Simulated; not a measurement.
The elements of this relaxed trial crystal are hidden behind letters.

```
lattice vectors (Å)
   5.4780    0.0000    0.0000
   0.0000    4.8709    0.0000
   0.0000    0.0000    8.4371
fractional positions
X 0.3459 0.7500 0.3746
X 0.1541 0.2500 0.8746
X 0.6541 0.2500 0.6254
X 0.8459 0.7500 0.1254
Z 0.3600 0.7500 0.0459
Z 0.1400 0.2500 0.5459
Z 0.1743 0.7500 0.7293
Z 0.3257 0.2500 0.2293
Z 0.6400 0.2500 0.9541
Z 0.8600 0.7500 0.4541
Z 0.8257 0.2500 0.2707
Z 0.6743 0.7500 0.7707
```

Theory: DFT PBE, scalar-relativistic, plane waves, PAW. Cutoff 420 eV, Γ-centred 6×6×4 mesh (12-atom cell), Gaussian smearing of 0.10 eV, no spin polarisation.

* Space group: Pnma (No. 62)
* Conventional cell: a = 5.478 Å, b = 4.871 Å, c = 8.437 Å
* Volume per atom: 18.76 Å³
* Density: 15.28 g/cm³
* Formation energy: −0.07 eV/atom
* Gap on the 6×6×4 mesh of the 12-atom cell: 0 eV (a metal)

Energies are uncorrected and count from the elements' standard states at the same level.

Q: X is a p-block element of period 5 and Z is a d-block element of period 6. Which elements are they?

A: X = Te, Z = Pt, so the formula is TePt2. Density times volume gives a mean mass of 15.28 × 18.76/1.6605 = 172.6 u per atom, and this set has 172.6 u. Around Te lie 8 Pt at 2.73–3.14 Å; Pt on its first site is surrounded by 5 Te at 2.75–3.05 Å and 6 Pt at 2.86–2.98 Å; Pt on its second site is surrounded by 2 Te at 2.73 Å, 6 Pt at 2.76–2.89 Å and 1 Te at 3.14 Å. Other sets within the hints have nearly the same mass, so mass alone doesn't settle it; this one was computed.

These runs have no spin–orbit coupling, which can matter for Pt and Te. Symmetry constrained the relaxation, so the result can be a saddle point. Another cell of the same search, in Pmma, lies 69 meV/atom lower, so this cell isn't the stable form at this level.

Time and hardware: 3 of the runs behind this (PBE cell relaxation; inputs of 6 to 12 atoms) needed 3.6 to 10 min of wall time each, on one thread of Intel Xeon at 2.7 GHz. Launch command: `dft run input.yaml --threads 1 --pin off --max-ram 2560MiB --backend cpu --events-out ev --progress --plain --runs-dir out`. The hosts were shared, and the program was a development build.
